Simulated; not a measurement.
# Ge: one cell under several functionals

Aim: hold the geometry of Ge and change the functional (LDA, PBEsol, r²SCAN), with LAPW and PAW, to see how pressure and electronic structure move. Some runs scale the volume too.

Computed with an electronic-structure code (DFT, scalar-relativistic, functionals as named in each step, unless a step's input says otherwise).

2 further runs of the same task are left out: 1 that didn't finish, 1 set aside as unsound or not needed.

### 1 Starting point

Symmetry: Pm-3m, No. 221, cubic system. Conventional cell: a = 2.712 Å, b = 2.712 Å, c = 2.712 Å, α = 90.00°, β = 90.00°, γ = 90.00°. Ge (site symmetry m-3m) has 6 Ge at 2.71 Å as nearest neighbours.

As a file:

```xyz
1
Lattice="2.7121 0.0000 0.0000 0.0000 2.7121 0.0000 0.0000 0.0000 2.7121" Properties=species:S:1:pos:R:3 pbc="T T T"
Ge    0.0000    0.0000    0.0000
```

### 2 LDA, LAPW

input.yaml

```yaml
crystal:
  lattice:
    - [2.712074032, 0.0, 0.0]
    - [0.0, 2.712074032, 0.0]
    - [0.0, 0.0, 2.712074032]
  atoms:
    - { symbol: Ge, position: [0.0, 0.0, 0.0] }
kpoints:
  mp_grid: { grid: [13, 13, 13] }
  band_path:
    path:
      - [0.0, 0.0, 0.0]
      - [0.0, 0.5, 0.0]
      - [0.5, 0.5, 0.0]
      - [0.0, 0.0, 0.0]
      - [0.5, 0.5, 0.5]
      - [0.0, 0.5, 0.0]
      - [0.5, 0.5, 0.5]
      - [0.5, 0.5, 0.0]
    npoints: 5
scf:
  occupations: { method: fermi_dirac, width: 0.05 }
hamiltonian:
  xc: lda
  pseudopotentials: { kind: all_electron, lapw: { basis_error: 0.00025 } }
output:
  forces: true
  stress: true
  eigenvalues: true
```

Started as:

```bash
$ dft run input.yaml --threads 1 --pin off --max-ram 2048MiB --backend cpu --events-out ev --progress --plain --runs-dir out
```

The log of the run (excerpt; [...] marks lines left out):

```text
LAPW: plane waves up to 8.666 Å⁻¹, error target 2.5e-4 eV per atom; small_component_spin mean_spin; Ge in spheres of 1.356 Å, 22 of its electrons in bands, Dirac shells []
[...]
Pseudopotentials: kind: all_electron
Pseudopotential: Ge, LAPW, valence charge 22, Koelling and Harmon's equation, gaussian nucleus
Functional definition: SPW92
[...]
Crystal: 1 atoms, lattice volume = 19.948 Å³
Basis set: ecut = 286.10211710809796 eV, 203 PW (Γ), exchange–correlation at level 2
Bands: 15, of which v1, the nominal top of the filled ones, is band 11 counted from 1 (10 counted from 0)
Symmetry: 48 space group operations
Space group: Pm-3m (ITA 221), of the structure as read, at distance tolerance 2.7e-5 Å
k-points: 84 of 2197
[...]
SCF iter   1: F=—  HF=-57036.957993 eV  |F-HF|=—  |Δ(HF+E_count)|=         —  Δρ=1.09e-2  dr2=1.53e-2  ethr=6.92e-5  ⟨swp⟩=3.1  Hψ=8634  notcnv=0
[...]
SCF iter   6: F=-57036.946657 eV  HF=-57036.946657 eV  |F-HF|=1.02e-10  |Δ(HF+E_count)|=   8.68e-8  Δρ=1.23e-6  dr2=1.99e-10  ethr=4.30e-10  ⟨swp⟩=2.8  Hψ=3684  notcnv=0
[...]
NSCF: frozen V_eff on 36 k-points
SCF converged after 6 iterations
Free energy (F): -57036.946657 eV
[...]
E sigma→0 (E₀):  -57036.944461 eV
Entropy (-TS):   -0.004393 eV (-4.393 meV/atom)
Fermi energy:    11.301953 eV
[...]
--- Forces (eV/Å), atoms counted from 1 ---
  atom   1  Ge    -0.00000000    -0.00000000    -0.00000000
[...]
--- Stress (GPa, compression-positive) ---
       -5.105814       0.000000       0.000000
        0.000000      -5.105814       0.000000
        0.000000       0.000000      -5.105814
  P = ⅓ Tr σ = -5.1058 GPa (-51.058 kbar)
--- Band table (eV; the first three rows and the last of 84) ---
  k-point 0: bands = ["-151.4026", "-99.0465", "-99.0465", "-99.0465", "-13.4626", "-13.4626", "-13.2197", "-13.2197", "-13.2197", "-1.4809", "17.7605", "17.7605", "17.7605", "21.3242", "21.3242"]
[...]
```

It took 7.5 s on 1 thread, shared host.

This run gives: pressure -5.11 GPa; no gap.

### 3 LDA, PAW

Edit input.yaml of step 2 so:

```diff
@@ -24,3 +24,3 @@
   xc: lda
-  pseudopotentials: { kind: all_electron, lapw: { basis_error: 0.00025 } }
+  pseudopotentials: { kind: paw }
 output:
@@ -29 +29,6 @@
   eigenvalues: true
+  efg: { contact_densities: true }
+  write_density: true
+  write_potential: true
+  elf: true
+  volumetric_format: npy
```

Started as:

```bash
$ dft run input.yaml --threads 1 --pin off --max-ram 2048MiB --backend cpu --events-out ev --progress --plain --runs-dir out
```

The log of the run (excerpt; [...] marks lines left out):

```text
[...]
Pseudopotentials: kind: paw
Pseudopotential: Ge, paw, valence charge 14, recommended cutoff 420 eV (normal)
[... 1 set-up line as earlier in the session ...]
[...]
Crystal: 1 atoms, lattice volume = 19.948 Å³
Basis set: ecut = 420 eV, 389 PW (Γ)
Bands: 11, of which v1, the nominal top of the filled ones, is band 7 counted from 1 (6 counted from 0)
[... 2 set-up lines as earlier in the session ...]
k-points: 84 of 2197
[...]
SCF iter   1: F=—  HF=-4215.506584 eV  |F-HF|=—  |Δ(HF+E_count)|=         —  Δρ=5.38e-3  dr2=2.60e-3  ethr=1.77e-3  ⟨swp⟩=5.6  Hψ=5517  notcnv=0
[...]
SCF iter   6: F=-4215.505167 eV  HF=-4215.505167 eV  |F-HF|=3.66e-8  |Δ(HF+E_count)|=   1.21e-8  Δρ=1.34e-5  dr2=1.68e-8  ethr=2.83e-10  ⟨swp⟩=5.3  Hψ=4233  notcnv=0
[...]
NSCF: frozen V_eff on 36 k-points
SCF converged after 6 iterations
Free energy (F): -4215.505167 eV
[...]
E sigma→0 (E₀):  -4215.502969 eV
Entropy (-TS):   -0.004394 eV (-4.394 meV/atom)
Fermi energy:    9.700106 eV
[...]
--- Forces (eV/Å), atoms counted from 1 ---
  atom   1  Ge    -0.00000000     0.00000000     0.00000000
[...]
--- Stress (GPa, compression-positive) ---
       -5.134137       0.000000       0.000000
        0.000000      -5.134137       0.000000
        0.000000       0.000000      -5.134137
  P = ⅓ Tr σ = -5.1341 GPa (-51.341 kbar)
--- PAW observables at the nuclei: V_zz in 10²¹ V/m², potentials from the cell's mean, atoms counted from 1 ---
  atom   1  Ge V_zz =    +0.000000   η = 0.0000   by run symmetry: forbidden
            electrostatic potential = -4323.169609 V   contact ρ = 209232.196358 e/Å³
--- Band table (eV; the first three rows and the last of 84) ---
  k-point 0: bands = ["-15.0763", "-15.0763", "-14.8339", "-14.8339", "-14.8339", "-3.0814", "16.1578", "16.1578", "16.1578", "19.7239", "19.7239"]
[...]
```

Run time: 2.5 s. Hardware: 1 thread, shared host.

This run gives: pressure -5.13 GPa; no gap.

### 4 PBEsol, LAPW

Edit input.yaml of step 3 so:

```diff
@@ -23,4 +23,4 @@
 hamiltonian:
-  xc: lda
-  pseudopotentials: { kind: paw }
+  xc: pbesol
+  pseudopotentials: { kind: all_electron, lapw: { basis_error: 0.00025 } }
 output:
@@ -29,6 +29 @@
   eigenvalues: true
-  efg: { contact_densities: true }
-  write_density: true
-  write_potential: true
-  elf: true
-  volumetric_format: npy
```

Started as:

```bash
$ dft run input.yaml --threads 1 --pin off --max-ram 2048MiB --backend cpu --events-out ev --progress --plain --runs-dir out
```

The log of the run (excerpt; [...] marks lines left out):

```text
LAPW: plane waves up to 8.660 Å⁻¹, error target 2.5e-4 eV per atom; small_component_spin mean_spin; Ge in spheres of 1.356 Å, 22 of its electrons in bands, Dirac shells []
[...]
[... 2 set-up lines as earlier in the session ...]
Functional definition: PBEsol
[...]
Crystal: 1 atoms, lattice volume = 19.948 Å³
Basis set: ecut = 285.70126907028657 eV, 203 PW (Γ), exchange–correlation at level 2
Bands: 15, of which v1, the nominal top of the filled ones, is band 11 counted from 1 (10 counted from 0)
[... 2 set-up lines as earlier in the session ...]
k-points: 84 of 2197
[...]
SCF iter   1: F=—  HF=-57074.655247 eV  |F-HF|=—  |Δ(HF+E_count)|=         —  Δρ=1.07e-2  dr2=1.29e-2  ethr=5.86e-5  ⟨swp⟩=3.1  Hψ=8689  notcnv=0
[...]
SCF iter   5: F=-57074.646024 eV  HF=-57074.646024 eV  |F-HF|=8.88e-8  |Δ(HF+E_count)|=   2.70e-6  Δρ=2.29e-5  dr2=6.97e-8  ethr=4.87e-8  ⟨swp⟩=2.0  Hψ=3611  notcnv=0
[...]
NSCF: frozen V_eff on 36 k-points
SCF converged after 5 iterations
Free energy (F): -57074.646024 eV
[...]
E sigma→0 (E₀):  -57074.643720 eV
Entropy (-TS):   -0.004608 eV (-4.608 meV/atom)
Fermi energy:    11.492249 eV
[...]
--- Forces (eV/Å), atoms counted from 1 ---
  atom   1  Ge     0.00000000    -0.00000000     0.00000000
[...]
--- Stress (GPa, compression-positive) ---
       -3.386232       0.000000       0.000000
        0.000000      -3.386232       0.000000
        0.000000       0.000000      -3.386232
  P = ⅓ Tr σ = -3.3862 GPa (-33.862 kbar)
--- Band table (eV; the first three rows and the last of 84) ---
  k-point 0: bands = ["-151.7680", "-99.0750", "-99.0750", "-99.0750", "-13.1981", "-13.1981", "-12.9559", "-12.9559", "-12.9559", "-1.2900", "17.9996", "17.9996", "17.9996", "21.4048", "21.4048"]
[...]
```

It took 7.2 s on 1 thread, shared host.

Read from it: pressure -3.39 GPa; no gap.

### 5 PBEsol, PAW

Edit input.yaml of step 4 so:

```diff
@@ -24,3 +24,3 @@
   xc: pbesol
-  pseudopotentials: { kind: all_electron, lapw: { basis_error: 0.00025 } }
+  pseudopotentials: { kind: paw }
 output:
@@ -29 +29,6 @@
   eigenvalues: true
+  efg: { contact_densities: true }
+  write_density: true
+  write_potential: true
+  elf: true
+  volumetric_format: npy
```

Started as:

```bash
$ dft run input.yaml --threads 1 --pin off --max-ram 2048MiB --backend cpu --events-out ev --progress --plain --runs-dir out
```

The log of the run (excerpt; [...] marks lines left out):

```text
[...]
[... 3 set-up lines as earlier in the session ...]
[...]
Crystal: 1 atoms, lattice volume = 19.948 Å³
Basis set: ecut = 420 eV, 389 PW (Γ), exchange–correlation on 40×40×40 points (8 copies of the dense FFT grid, shifted against one another)
Bands: 11, of which v1, the nominal top of the filled ones, is band 7 counted from 1 (6 counted from 0)
[... 2 set-up lines as earlier in the session ...]
k-points: 84 of 2197
[...]
SCF iter   1: F=—  HF=-4253.304718 eV  |F-HF|=—  |Δ(HF+E_count)|=         —  Δρ=2.02e-3  dr2=4.20e-4  ethr=1.77e-3  ⟨swp⟩=5.7  Hψ=5485  notcnv=0
[...]
SCF iter   6: F=-4253.304391 eV  HF=-4253.304391 eV  |F-HF|=2.00e-11  |Δ(HF+E_count)|=  1.47e-10  Δρ=6.58e-7  dr2=3.35e-11  ethr=7.25e-11  ⟨swp⟩=4.3  Hψ=4250  notcnv=0
[...]
NSCF: frozen V_eff on 36 k-points
SCF converged after 6 iterations
Free energy (F): -4253.304391 eV
[...]
E sigma→0 (E₀):  -4253.302087 eV
Entropy (-TS):   -0.004607 eV (-4.607 meV/atom)
Fermi energy:    9.894361 eV
[...]
--- Forces (eV/Å), atoms counted from 1 ---
  atom   1  Ge    -0.00000000     0.00000000     0.00000000
[...]
--- Stress (GPa, compression-positive) ---
       -3.415799       0.000000       0.000000
        0.000000      -3.415799       0.000000
        0.000000       0.000000      -3.415799
  P = ⅓ Tr σ = -3.4158 GPa (-34.158 kbar)
--- PAW observables at the nuclei: V_zz in 10²¹ V/m², potentials from the cell's mean, atoms counted from 1 ---
  atom   1  Ge V_zz =    -0.000000   η = 0.0000   by run symmetry: forbidden
            electrostatic potential = -4323.113375 V   contact ρ = 209868.774350 e/Å³
--- Band table (eV; the first three rows and the last of 84) ---
  k-point 0: bands = ["-14.7941", "-14.7941", "-14.5515", "-14.5515", "-14.5515", "-2.8875", "16.3985", "16.3985", "16.3985", "19.8125", "19.8125"]
[...]
```

It took 2.6 s on 1 thread, shared host.

This run gives: pressure -3.42 GPa; no gap.

### 6 r²SCAN, LAPW

Edit input.yaml of step 5 so:

```diff
@@ -23,4 +23,4 @@
 hamiltonian:
-  xc: pbesol
-  pseudopotentials: { kind: paw }
+  xc: r2scan
+  pseudopotentials: { kind: all_electron, lapw: { basis_error: 0.00025 } }
 output:
@@ -29,6 +29 @@
   eigenvalues: true
-  efg: { contact_densities: true }
-  write_density: true
-  write_potential: true
-  elf: true
-  volumetric_format: npy
```

Started as:

```bash
$ dft run input.yaml --threads 1 --pin off --max-ram 2048MiB --backend cpu --events-out ev --progress --plain --runs-dir out
```

The log of the run (excerpt; [...] marks lines left out):

```text
LAPW: plane waves up to 8.657 Å⁻¹, error target 2.5e-4 eV per atom; small_component_spin mean_spin; Ge in spheres of 1.356 Å, 22 of its electrons in bands, Dirac shells []
[...]
[... 2 set-up lines as earlier in the session ...]
Functional definition: r2SCAN
[...]
Crystal: 1 atoms, lattice volume = 19.948 Å³
Basis set: ecut = 285.53477646947243 eV, 203 PW (Γ), exchange–correlation at level 3
Bands: 15, of which v1, the nominal top of the filled ones, is band 11 counted from 1 (10 counted from 0)
[... 2 set-up lines as earlier in the session ...]
k-points: 84 of 2197
[...]
SCF iter   1: F=—  HF=-57125.790677 eV  |F-HF|=—  |Δ(HF+E_count)|=         —  Δρ=1.15e-2  dr2=1.83e-2  dr2_τ=2.17e-3  ethr=8.34e-5  ⟨swp⟩=3.1  Hψ=8587  notcnv=0
[...]
SCF iter   6: F=-57125.842007 eV  HF=-57125.842007 eV  |F-HF|=6.74e-8  |Δ(HF+E_count)|=   5.16e-6  Δρ=7.67e-6  dr2=6.20e-9  dr2_τ=4.01e-8  ethr=5.57e-9  ⟨swp⟩=3.0  Hψ=3771  notcnv=0
[...]
NSCF: frozen V_eff on 36 k-points
SCF converged after 6 iterations
Free energy (F): -57125.842007 eV
[...]
E sigma→0 (E₀):  -57125.840366 eV
Entropy (-TS):   -0.003282 eV (-3.282 meV/atom)
Fermi energy:    11.492603 eV
[...]
--- Forces (eV/Å), atoms counted from 1 ---
  atom   1  Ge     0.00000000    -0.00000000     0.00000000
[...]
--- Stress (GPa, compression-positive) ---
       -2.545287       0.000000       0.000000
        0.000000      -2.545287       0.000000
        0.000000       0.000000      -2.545287
  P = ⅓ Tr σ = -2.5453 GPa (-25.453 kbar)
--- Band table (eV; the first three rows and the last of 84) ---
  k-point 0: bands = ["-157.2189", "-102.5583", "-102.5583", "-102.5583", "-13.9263", "-13.9263", "-13.6672", "-13.6672", "-13.6672", "-1.8869", "18.3758", "18.3758", "18.3758", "21.8506", "21.8506"]
[...]
```

Run time: 9.5 s. Hardware: 1 thread, shared host.

In short: pressure -2.55 GPa; no gap.

### 7 r²SCAN, PAW

Edit input.yaml of step 6 so:

```diff
@@ -24,3 +24,3 @@
   xc: r2scan
-  pseudopotentials: { kind: all_electron, lapw: { basis_error: 0.00025 } }
+  pseudopotentials: { kind: paw }
 output:
@@ -29 +29,2 @@
   eigenvalues: true
+  efg: { contact_densities: true }
```

Started as:

```bash
$ dft run input.yaml --threads 1 --pin off --max-ram 2048MiB --backend cpu --events-out ev --progress --plain --runs-dir out
```

The log of the run (excerpt; [...] marks lines left out):

```text
[...]
[... 1 set-up line as earlier in the session ...]
Pseudopotential: Ge, paw, valence charge 14, recommended cutoff 500 eV (meta_gga)
[... 1 set-up line as earlier in the session ...]
[...]
Crystal: 1 atoms, lattice volume = 19.948 Å³
Basis set: ecut = 500 eV, 485 PW (Γ), exchange–correlation on 80×80×80 points (64 copies of the dense FFT grid, shifted against one another)
Bands: 11, of which v1, the nominal top of the filled ones, is band 7 counted from 1 (6 counted from 0)
[... 2 set-up lines as earlier in the session ...]
k-points: 84 of 2197
[...]
SCF iter   1: F=—  HF=-4302.543879 eV  |F-HF|=—  |Δ(HF+E_count)|=         —  Δρ=6.31e-3  dr2=2.69e-3  dr2_τ=7.47e-4  ethr=1.77e-3  ⟨swp⟩=5.8  Hψ=5546  notcnv=0
[...]
SCF iter   6: F=-4302.553103 eV  HF=-4302.553103 eV  |F-HF|=3.64e-11  |Δ(HF+E_count)|=  2.36e-10  Δρ=3.87e-7  dr2=1.27e-11  dr2_τ=4.97e-13  ethr=1.32e-11  ⟨swp⟩=1.6  Hψ=2529  notcnv=0
[...]
NSCF: frozen V_eff on 36 k-points
SCF converged after 6 iterations
Free energy (F): -4302.553103 eV
[...]
E sigma→0 (E₀):  -4302.551460 eV
Entropy (-TS):   -0.003286 eV (-3.286 meV/atom)
Fermi energy:    9.907842 eV
[...]
--- Forces (eV/Å), atoms counted from 1 ---
  atom   1  Ge    -0.00000000    -0.00000000     0.00000000
[...]
--- Stress (GPa, compression-positive) ---
       -2.492408      -0.000000       0.000000
       -0.000000      -2.492408      -0.000000
        0.000000      -0.000000      -2.492408
  P = ⅓ Tr σ = -2.4924 GPa (-24.924 kbar)
--- PAW observables at the nuclei: V_zz in 10²¹ V/m², potentials from the cell's mean, atoms counted from 1 ---
  atom   1  Ge V_zz =    -0.000000   η = 0.0000   by run symmetry: forbidden
            electrostatic potential = -4323.784161 V   contact ρ = 210086.010190 e/Å³
--- Band table (eV; the first three rows and the last of 84) ---
  k-point 0: bands = ["-15.4771", "-15.4771", "-15.2153", "-15.2153", "-15.2153", "-3.4741", "16.7897", "16.7897", "16.7897", "20.2812", "20.2812"]
[...]
```

It took 4 s on 1 thread, shared host.

Read from it: pressure -2.49 GPa; no gap.

### 8 r²SCAN, LAPW, volume × 1.04

input.yaml

```yaml
crystal:
  lattice:
    - [2.7477633094, 0.0, 0.0]
    - [0.0, 2.7477633094, 0.0]
    - [0.0, 0.0, 2.7477633094]
  atoms:
    - { symbol: Ge, position: [0.0, 0.0, 0.0] }
kpoints:
  mp_grid: { grid: [13, 13, 13] }
scf:
  occupations: { method: fermi_dirac, width: 0.05 }
hamiltonian:
  xc: r2scan
  pseudopotentials: { kind: all_electron, lapw: { basis_error: 0.00025 } }
output:
  forces: true
  stress: true
  eigenvalues: true
```

Started as:

```bash
$ dft run input.yaml --threads 1 --pin off --max-ram 2048MiB --backend cpu --events-out ev --progress --plain --runs-dir out
```

The log of the run (excerpt; [...] marks lines left out):

```text
LAPW: plane waves up to 8.515 Å⁻¹, error target 2.5e-4 eV per atom; small_component_spin mean_spin; Ge in spheres of 1.374 Å, 22 of its electrons in bands, Dirac shells []
[...]
[... 3 set-up lines as earlier in the session ...]
[...]
Crystal: 1 atoms, lattice volume = 20.746 Å³
Basis set: ecut = 276.21498201111996 eV, 203 PW (Γ), exchange–correlation at level 3
Bands: 15, of which v1, the nominal top of the filled ones, is band 11 counted from 1 (10 counted from 0)
[... 2 set-up lines as earlier in the session ...]
k-points: 84 of 2197
[...]
SCF iter   1: F=—  HF=-57125.777441 eV  |F-HF|=—  |Δ(HF+E_count)|=         —  Δρ=1.08e-2  dr2=1.66e-2  dr2_τ=1.93e-3  ethr=7.54e-5  ⟨swp⟩=3.2  Hψ=8607  notcnv=0
[...]
the basis was enlarged: its passes take 730.3 KiB over the memory plan, 1 of 1 planned eigensolver slots
[...]
SCF iter   7: F=-57125.823249 eV  HF=-57125.823249 eV  |F-HF|=3.27e-10  |Δ(HF+E_count)|=   8.09e-8  Δρ=6.64e-7  dr2=5.05e-11  dr2_τ=1.78e-10  ethr=5.01e-11  ⟨swp⟩=3.1  Hψ=3789  notcnv=0
[...]
SCF converged after 7 iterations
Free energy (F): -57125.823249 eV
[...]
E sigma→0 (E₀):  -57125.821612 eV
Entropy (-TS):   -0.003274 eV (-3.274 meV/atom)
Fermi energy:    10.871229 eV
[...]
--- Forces (eV/Å), atoms counted from 1 ---
  atom   1  Ge    -0.00000000     0.00000000     0.00000000
[...]
--- Stress (GPa, compression-positive) ---
       -4.894245       0.000000       0.000000
        0.000000      -4.894245       0.000000
        0.000000       0.000000      -4.894245
  P = ⅓ Tr σ = -4.8942 GPa (-48.942 kbar)
--- Band table (eV; the first three rows and the last of 84) ---
  k-point 0: bands = ["-157.8276", "-103.1671", "-103.1671", "-103.1671", "-14.5114", "-14.5114", "-14.2799", "-14.2799", "-14.2799", "-2.1871", "17.5374", "17.5374", "17.5374", "21.0965", "21.0965"]
[...]
```

Wall time 8.8 s (1 thread, shared host).

Read from it: pressure -4.89 GPa; no gap.

### 9 r²SCAN, PAW, volume × 1.04

Edit input.yaml of step 8 so:

```diff
@@ -13,3 +13,3 @@
   xc: r2scan
-  pseudopotentials: { kind: all_electron, lapw: { basis_error: 0.00025 } }
+  pseudopotentials: { kind: paw }
 output:
@@ -18 +18,6 @@
   eigenvalues: true
+  efg: { contact_densities: true }
+  write_density: true
+  write_potential: true
+  elf: true
+  volumetric_format: npy
```

Started as:

```bash
$ dft run input.yaml --threads 1 --pin off --max-ram 2048MiB --backend cpu --events-out ev --progress --plain --runs-dir out
```

The log of the run (excerpt; [...] marks lines left out):

```text
[...]
[... 3 set-up lines as earlier in the session ...]
[...]
Crystal: 1 atoms, lattice volume = 20.746 Å³
Basis set: ecut = 500 eV, 515 PW (Γ), exchange–correlation on 96×96×96 points (64 copies of the dense FFT grid, shifted against one another)
Bands: 11, of which v1, the nominal top of the filled ones, is band 7 counted from 1 (6 counted from 0)
[... 2 set-up lines as earlier in the session ...]
k-points: 84 of 2197
[...]
SCF iter   1: F=—  HF=-4302.527371 eV  |F-HF|=—  |Δ(HF+E_count)|=         —  Δρ=6.37e-3  dr2=2.86e-3  dr2_τ=5.90e-4  ethr=1.77e-3  ⟨swp⟩=5.7  Hψ=5551  notcnv=0
[...]
SCF iter   6: F=-4302.534580 eV  HF=-4302.534580 eV  |F-HF|=4.18e-11  |Δ(HF+E_count)|=   1.09e-9  Δρ=3.96e-7  dr2=2.07e-11  dr2_τ=4.82e-13  ethr=1.38e-11  ⟨swp⟩=4.6  Hψ=4257  notcnv=0
[...]
SCF converged after 6 iterations
Free energy (F): -4302.534580 eV
[...]
E sigma→0 (E₀):  -4302.532942 eV
Entropy (-TS):   -0.003275 eV (-3.275 meV/atom)
Fermi energy:    9.347693 eV
[...]
--- Forces (eV/Å), atoms counted from 1 ---
  atom   1  Ge    -0.00000000     0.00000000     0.00000000
[...]
--- Stress (GPa, compression-positive) ---
       -4.854346       0.000000       0.000000
        0.000000      -4.854346       0.000000
       -0.000000       0.000000      -4.854346
  P = ⅓ Tr σ = -4.8543 GPa (-48.543 kbar)
--- PAW observables at the nuclei: V_zz in 10²¹ V/m², potentials from the cell's mean, atoms counted from 1 ---
  atom   1  Ge V_zz =    +0.000000   η = 0.0000   by run symmetry: forbidden
            electrostatic potential = -4323.158752 V   contact ρ = 210087.395648 e/Å³
--- Band table (eV; the first three rows and the last of 84) ---
  k-point 0: bands = ["-16.0014", "-16.0014", "-15.7676", "-15.7676", "-15.7676", "-3.7128", "16.0127", "16.0127", "16.0127", "19.5873", "19.5873"]
[...]
```

Run time: 4.8 s. Hardware: 1 thread, shared host.

Result: pressure -4.85 GPa; no gap.

### 10 Comparison

```
                        run  pressure (GPa)  SCF cycles, all passes
                  LDA, LAPW           -5.11                       6
                   LDA, PAW           -5.13                       6
               PBEsol, LAPW           -3.39                       5
                PBEsol, PAW           -3.42                       6
               r²SCAN, LAPW           -2.55                       6
                r²SCAN, PAW           -2.49                       6
r²SCAN, LAPW, volume × 1.04           -4.89                       7
 r²SCAN, PAW, volume × 1.04           -4.85                       6
```

### 11 Outcome

| quantity | value |
| --- | --- |
| pressure, LDA (LAPW) | -5.11 GPa |
| pressure, PBEsol (LAPW) | -3.39 GPa |
| pressure, r²SCAN (LAPW) | -2.55 GPa |
| pressure, r²SCAN, LAPW, volume × 1.04 | -4.89 GPa |

LAPW pressures run LDA (-5.1 GPa) < PBEsol (-3.4 GPa) < r²SCAN (-2.5 GPa); a lower pressure means a smaller equilibrium volume. Over the pairs set side by side here (LDA, PBEsol, r²SCAN, r²SCAN), PAW stays within 0.05 GPa of LAPW.
